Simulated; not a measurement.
System: CsCl (CsCl type), 2 atoms in the cell.

```yaml
crystal:
  lattice:
    - [4.20000, 0.00000, 0.00000]
    - [0.00000, 4.20000, 0.00000]
    - [0.00000, 0.00000, 4.20000]
  atoms:
    - { symbol: Cs, position: [0.00000, 0.00000, 0.00000] }
    - { symbol: Cl, position: [0.50000, 0.50000, 0.50000] }
```
Lattice in Å, positions in fractions of it.

These are results of r²SCAN, all-electron LAPW, scalar-relativistic with a first-order correction to Dirac's equation for the inner shells Cl 2p, Cs 4p, Cs 3d and those below them, point nucleus, not measurements.

k-mesh 6×6×6 Γ-centred; Fermi–Dirac smearing of 0.02 eV; no spin polarisation; no spin–orbit coupling.

Task: How large is the gap on this mesh, is it direct, and where do the band edges lie (fractions of the reciprocal vectors of this cell)?

Result: 5.80 eV, direct at (0.000, 0.000, 0.000).

Task: List the levels near the gap at (0.000, 0.000, 0.000), (0.000, 0.000, 0.167), (0.000, 0.333, -0.500), (0.167, 0.167, 0.333), (0.167, 0.333, -0.500), in eV from the top of the valence band (v1 is the highest filled band, c1 the lowest empty one).

Result: 
```
                     k     v4     v3     v2     v1    c1    c2    c3
 (0.000, 0.000, 0.000)  -6.10   0.00   0.00   0.00  5.80  5.94  5.94
 (0.000, 0.000, 0.167)  -6.07  -0.30  -0.04  -0.04  6.12  6.36  6.58
(0.000, 0.333, -0.500)  -5.93  -0.56  -0.37  -0.08  6.73  7.00  8.85
 (0.167, 0.167, 0.333)  -6.18  -0.64  -0.33  -0.17  7.38  7.69  8.24
(0.167, 0.333, -0.500)  -6.12  -0.62  -0.54  -0.22  7.37  7.41  8.77
```

Spin–orbit coupling is left out; with heavy elements it can shift the gap and split levels by tenths of an eV. Semilocal functionals give gaps that mostly lie well below measured ones.
